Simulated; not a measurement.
TiS, 2 atoms in the cell. Symmetry: P-6m2, No. 187, hexagonal system. The conventional cell has a = 3.609 Å, b = 3.609 Å, c = 3.522 Å, α = 90.00°, β = 90.00°, γ = 120.00°. Around Ti (site symmetry -6m2) lie 6 S at 2.73 Å. S (site symmetry -6m2) has 6 Ti at 2.73 Å as nearest neighbours. The cell comes from a database or a generator and needn't be the stable form of this composition.

```yaml
Program: an electronic-structure code
Task: density of states
Functional: PBE
Potentials_or_basis: all-electron PAW datasets made for the crystal
Cutoff: 220 eV (chosen from the basis error)
k_mesh: 9 × 9 × 8
Occupations: fermi-dirac, width 0.05 eV
Spin: no spin polarisation
```

Potentials or basis: all-electron PAW datasets made for the crystal.

Run with:

```sh
$ dft run input.yaml --threads 1 --pin off --max-ram 3072MiB --backend cpu --events-out ev --progress --plain --runs-dir out
```

Hardware: 1 thread of Arm Neoverse V2, with other jobs on the host.

Problem. Estimate the wall time of this run.

Solution. It took 8.2 s on 1 thread of Arm Neoverse V2, with other jobs on the host, peak memory 0.44 GiB. Counts: scf iterations 9, plane waves 315, k points 60, bands 11.
